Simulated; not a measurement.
# Structures of SiSe₃: which is lowest?

Plane-wave DFT with scalar-relativistic PAW potentials, cutoff 420 eV, Γ-centred meshes chosen by cell and gap, Gaussian smearing with energies taken to zero width. Every cell was relaxed (cell and atoms) in a run of its own, within the symmetry of its start. Functional: PBE.

Relaxed structures (starts from databases or built by putting these elements on another compound's sites):
A. Pm-3n, 8 atoms in the computed cell, a = 5.442 Å; sites (symmetry × multiplicity) Si m-3. × 2, Se -4m.2 × 6; start: built
B. P6_3/mmc, 8 atoms in the computed cell, a = 5.990 Å, c = 5.240 Å; sites (symmetry × multiplicity) Si -6m2 × 2, Se mm2 × 6; start: built
C. R-3c, 8 atoms in the computed cell, a = 6.284 Å, c = 14.708 Å; sites (symmetry × multiplicity) Si -3. × 6, Se .2 × 18; start: built
D. P6_3/mmc, 8 atoms in the computed cell, a = 4.555 Å, c = 10.148 Å; sites (symmetry × multiplicity) Si -6m2 × 2, Se -6m2 × 2 + 3m. × 4; start: built

**Question.** Rank them by energy. Could pressure change the order?

**Answer.**
```tsv
structure	group	E − E(lowest) (meV/atom)	V (Å³/atom)	gap on mesh (eV)
C	R-3c	0.0	20.96	0.00
D	P6_3/mmc	186	22.80	0.00
B	P6_3/mmc	533	20.35	0.00
A	Pm-3n	544	20.14	0.00
```

C is lowest, 186 meV/atom under D. A is denser by 0.82 Å³/atom, so pressure favours it: ΔE/ΔV, with ΔE in eV and 1 eV/Å³ = 160.2 GPa, gives about 107 GPa for equal enthalpy if both cells were rigid; at such pressures compression changes ΔV much, so this is a scale only. Other structures may lie lower than all of these, and vibrations aren't counted.

Spin polarisation was left out, and a magnetic state may lie lower.

Timing: 4 timed runs behind this (PBE cell relaxation; inputs of 8 atoms) took 52 s to 4.2 min of wall time each, on one thread (processor not recorded). The program was a development build.
